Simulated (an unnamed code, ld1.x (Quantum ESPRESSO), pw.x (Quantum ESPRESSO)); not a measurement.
**Equation-of-state test of one TM potential (lithium)**

* Element: lithium (Li)
* Generator: ld1.x (Quantum ESPRESSO) 7.5
* Type: norm-conserving Troullier–Martins (Kleinman–Bylander form)
* Functional: PBE
* Relativity: scalar-relativistic
* Frozen core: [He]
* Valence charge: 1
* Reference configuration: 2s1 2p0
* Partial waves: 2p (bound, empty): rc 4.20 bohr; 3d channel at -0.2 Ry: rc 3.60 bohr; 2s (bound): rc 2.35 bohr
* Local potential: the s channel
* Core correction: none

Atomic tests: cutoffs needed: 6 Ry and 6 Ry (the cutoffs (Ry, on a coarse ladder) from which the occupation-weighted sum of valence levels, in a spherical-Bessel basis at the reference potential, stays within 10 and 1 mRy of its value at 400 Ry); ghost test: no extra level below or beside the all-electron valence levels (p, d, s, f tested) (spherical-Bessel basis up to 400 Ry, 20 bohr box); largest excitation error: +4.9 meV (all-electron minus pseudo) for 2s0.5 2p0, out of 2 test configurations.

Crystal test: fcc Li in pw.x 7.5, no spin, 13³ k-points, Fermi–Dirac smearing 0.01 Ry, cutoffs 35/140 Ry. The reference is all-electron LAPW (unnamed code) with the same functional, mesh and smearing; V0 and B0 come from Birch–Murnaghan fits to the pressures at five volumes. Errors are pseudo minus all-electron; Δ is the rms difference of the E(V) curves that follow from these fits, minima aligned, over ±6 % about the mean V0. Mesh and smearing are coarse, so the numbers serve the comparison and aren't converged zero-temperature values; the lattice is a test structure that the element need not adopt.

All-electron: a0 = 4.329 Å (V0 = 20.28 Å³/atom), B0 = 13.7 GPa.

**Question.** How far does the potential miss the all-electron equation of state?

**Answer.** mean pressure error (GPa): -0.88. The pressure does not cross zero within the volumes sampled, so no fit is given. The largest radius (4.20 bohr) exceeds half the bond length (2.90 bohr), so the spheres overlap, which is one possible source of error among others. This is a poor potential for the solid.

| V (Å³/atom) | P all-electron (GPa) | P pseudo (GPa) |
| --- | --- | --- |
| 19.331 | 0.71 | -0.35 |
| 19.839 | 0.31 | -0.65 |
| 20.348 | -0.05 | -0.92 |
| 20.857 | -0.37 | -1.15 |
| 21.365 | -0.66 | -1.37 |

**Question.** At the middle volume, how do free energy and pressure move when the wave cutoff is lowered (ecutrho kept at four times it)?

**Answer.**

```csv
cutoff (Ry),shift of F (meV/atom),shift of P (GPa)
16,+0.6,-0.02
21,+0.1,-0.00
28,+0.0,+0.00
```

The run at the middle volume (84 k-points, 8 iterations) took about 3 s on one core of a shared host (Intel(R) Xeon(R) 6975P-C, 192 threads, 378 GiB, load 77).
